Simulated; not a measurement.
RbYbO₂: relaxation

Run with:

```bash
dft run input.yaml --threads 2 --pin off --max-ram 3584MiB --backend cpu --events-out ev --progress --plain --runs-dir out
```

The input file (plane waves):

```yaml
crystal:
  lattice:
    - [3.408149, 0.0, 0.0]
    - [-1.704075, 2.951548, 0.0]
    - [0.0, -1.967695, 6.39863]
  atoms:
    - { symbol: Rb, position: [0.0, 0.0, 0.0] }
    - { symbol: Yb, position: [0.5, 0.0, 0.5] }
    - { symbol: O, position: [0.223, 0.446, 0.669] }
    - { symbol: O, position: [0.777, 0.554, 0.331] }
kpoints:
  mp_grid: { grid: [6, 6, 6], shift: [0, 0, 0] }
magnetization:
  spin_polarized: false
scf:
  occupations: { method: fermi_dirac }
  lower_state_search: "off"
hamiltonian:
  pseudopotentials: { kind: paw }
  xc: r2scan
basis:
  ecutwfc: 500
  fft_grid_basis: typed
relax:
  max_steps: 80
output:
  forces: true
  stress: true
  eigenvalues: true
  bader: true
  populations: true
  elf: true
  write_potential: true
  volumetric_format: npy
  dos:
    e_range: [-12, 8]
    de: 0.05
    projected: { site_lists: { O: [O], Rb: [Rb], Yb: [Yb] } }
checkpoint:
  read: saved_state
```

Origin of the cell: a known structure type with other elements, at an estimated volume, so it need not be a known compound.

The smearing width isn't typed, so it takes its default of 0.1 eV.

The saved state is a converged single point of the same cell.

Excerpt of the output:

```
Warning: crystal.lattice misses the space group found at crystal.symmetry.tolerance 1.0e-5 in a digit that the deck types, which is why this is a warning: making the lattice exact moves one o […]
Warning: output.stress: scf.convergence.dr2_threshold = 1e-7 eV (the SCF's general default) is looser than the 4e-10 eV advised for a printed stress (1e-10 eV for each atom of the cell: 4). W […]
Yb: projections on atomic orbitals take those of the free atom [Kr 4d10] 4f14 5s2 5p6 5d0 6s2, of charge +0.00 (hamiltonian.pseudopotentials.projection_atoms); the dataset's partial waves lea […]
Pseudopotentials: kind: paw
Pseudopotential: Rb, paw, valence charge 9, recommended cutoff 500 eV (meta_gga), Rb.paw
Pseudopotential: Yb, paw, valence charge 24, recommended cutoff 500 eV (meta_gga), Yb.paw
Pseudopotential: O, paw, valence charge 6, recommended cutoff 500 eV (meta_gga), O.paw
Functional definition: r2SCAN
  exchange = r2scan_x(k0 = k0, k1 = k1, a1 = a1)
  correlation = r2scan_c
Crystal: 4 atoms, lattice volume = 64.366 Å³
[… 15 lines left out …]
Initial density: read from a saved state, or passed on in memory by an earlier SCF of this step, an earlier step, the calling program or the single point that the run made first
Functional: x = r2scan, c = r2scan; τ floored in thin density (d = 2e-4 eV/Å³)
SCF iter   1: F=-18226.152464 eV  HF=-18226.149330 eV  Δρ=1.73e-3  dr2=2.71e-4  dr2_τ=8.93e-4
SCF iter   2: F=-18226.152614 eV  HF=-18226.152653 eV  Δρ=3.11e-4  dr2=3.72e-5  dr2_τ=4.51e-6
SCF iter   3: F=-18226.152583 eV  HF=-18226.152654 eV  Δρ=3.11e-4  dr2=2.67e-5  dr2_τ=5.59e-7
SCF iter   4: F=-18226.152634 eV  HF=-18226.152641 eV  Δρ=9.76e-5  dr2=3.60e-6  dr2_τ=2.72e-7
SCF iter   5: F=-18226.152638 eV  HF=-18226.152639 eV  Δρ=3.81e-5  dr2=4.27e-7  dr2_τ=1.62e-8
SCF iter   6: F=-18226.152639 eV  HF=-18226.152639 eV  Δρ=1.27e-5  dr2=7.14e-8  dr2_τ=5.00e-9
relax step   1: F+E_penalty+E_count = -18226.152639 eV  Δ(F+E_penalty+E_count) = +0.000e0 eV  max|allowed force component| = 6.687e-1 eV/Å  Δτ_max = 0.0000 Å  (6 SCF iters, accepted)
relax step   2: F+E_penalty+E_count = -18226.162988 eV  Δ(F+E_penalty+E_count) = -1.035e-2 eV  max|allowed force component| = 5.430e-1 eV/Å  Δτ_max = 0.0874 Å  (7 SCF iters, dr2 threshold 2.79e-5 eV, accepted)
relax step   3: F+E_penalty+E_count = -18226.184475 eV  Δ(F+E_penalty+E_count) = -2.149e-2 eV  max|allowed force component| = 2.270e-2 eV/Å  Δτ_max = 0.0412 Å  (7 SCF iters, dr2 threshold 1.84e-5 eV, accepted)
relax step   4: F+E_penalty+E_count = -18226.184476 eV  Δ(F+E_penalty+E_count) = -7.672e-7 eV  max|allowed force component| = 2.232e-2 eV/Å  Δτ_max = 0.0000 Å  (7 SCF iters, accepted)
relax step   5: F+E_penalty+E_count = -18226.184512 eV  Δ(F+E_penalty+E_count) = -3.615e-5 eV  max|allowed force component| = 4.411e-4 eV/Å  Δτ_max = 0.0016 Å  (5 SCF iters, accepted)
SCF 6 converged in 3 iterations: F = -18226.184512 eV  dr2 = 3.99e-9
SCF converged after 3 iterations
Free energy (F): -18226.184512 eV
Harris-Foulkes:  -18226.184512 eV  (|F-HF|=4.63e-9)
Internal energy: -18225.973340 eV  (E = F + TS)
E sigma→0 (E₀):  -18226.078926 eV
Entropy (-TS):   -0.211172 eV (-52.793 meV/atom)
Fermi energy:    10.411609 eV
--- Per-component energies (eV) ---
  E_band       = -6.465974
  E_kinetic    = 920.279977
  E_local      = -8318.030080  (includes V_loc(G=0)·N_el)
  E_nonlocal   = 772.221872
  E_hartree    = 3571.840563
  E_xc         = -443.615876
  E_vxc        = -607.426405  (∫ρ·V_xc dr)
  E_paw        = -10294.741964  (= ΣΔE_a)
  E_vpaw       = 46.203055  (= ΣTr[D̂ρ^β])
  E_aug_tail   = 0.002007  (compensation charges beyond the density's cutoff)
  E_vtau       = 36.606306  (kinetic-family band-sum trace: ∫τ·v_τ [+ j·A + Jᵃ·Aᵃ] dr)
  E_ewald      = -4434.568237
  E_core_change = 0.638397  (= ΣΔE_core)
  E_smearing   = -0.211172  (= −TS)
  Σ components = -18226.184512   (vs F -18226.184512, Δ=0.00e0)
--- Forces (eV/Å), atoms counted from 1 ---
  atom   1  Rb    -0.000000     0.000000     0.000000
  atom   2  Yb     0.000000     0.000000     0.000000
  atom   3  O     -0.000000     0.000000     0.000420
  atom   4  O      0.000000    -0.000000    -0.000420
  max |Σ_I F_I| component: 9.25e-18 eV/Å
--- Stress (GPa, compression-positive) ---
        1.952809      -0.000000      -0.000000
       -0.000000       1.952809       0.000000
       -0.000000       0.000000       2.532685
  P = ⅓ Tr σ = 2.1461 GPa (21.461 kbar)
--- Relaxed structure (5 steps of the walk, 5 accepted, 0 SCFs on fresh bases) ---
  F+E_penalty+E_count = -18226.184512 eV   max|allowed force component| = 4.411e-4 eV/Å
  atoms:
    - { symbol: Rb, position: [1.807e-19, 3.614e-19, 5.422e-19] }
    - { symbol: Yb, position: [0.5, -5.551e-17, 0.500000] }
    - { symbol: O, position: [0.225489, 0.450978, 0.676467] }
    - { symbol: O, position: [0.774511, 0.549022, 0.323533] }
--- Löwdin populations: 4 sites ---
  site symbol       q [e]
     0     Rb      8.0217
     1     Yb     23.3088
     2      O      6.7426
     3      O      6.7426
  spilling = 0.004095 (of n_electrons = 45.000000)
--- Bader charges: 4 sites ---
  site symbol  charge [e]  shift [e]
     0     Rb      0.8035     0.0000
     1     Yb      2.0011     0.0011
     2      O     -1.4023     0.0005
     3      O     -1.4023     0.0005
  estimated error of the sums over rays = 4.1e-4 e
```

Before:

Space group R-3m (No. 166); the run's cell has a = 3.408 Å, b = 3.408 Å, c = 6.694 Å, α = 104.75°, β = 90.00°, γ = 120.00°. Shortest distances: O–Yb 2.25 Å, O–Rb 2.89 Å, O–O 2.92 Å, Rb–Rb 3.41 Å, Yb–Yb 3.41 Å.

The relaxed structure.

Space group R-3m (No. 166); the run's cell has a = 3.408 Å, b = 3.408 Å, c = 6.694 Å, α = 104.75°, β = 90.00°, γ = 120.00°. Shortest distances: O–Yb 2.27 Å, O–Rb 2.86 Å, O–O 3.00 Å, Rb–Rb 3.41 Å, Yb–Yb 3.41 Å.

| Item | Value |
| --- | --- |
| Free energy lowered by | 8.0 meV/atom |
| Final pressure | 2.15 GPa |
| Relaxation steps listed | 5 |

Caveats: f shells without a U or exact exchange are poorly placed; no spin polarisation, so a magnetic state may lie lower; no spin-orbit coupling, though heavy elements are present; the SCF threshold is looser than advised for a stress; the k mesh is coarse if the cell is a metal; the relaxation held the start's symmetry, so the end may be a saddle point.

The run took 48 s on 2 threads of Arm Neoverse V1, with other jobs on the host, peak memory 0.58 GiB, from a saved density.
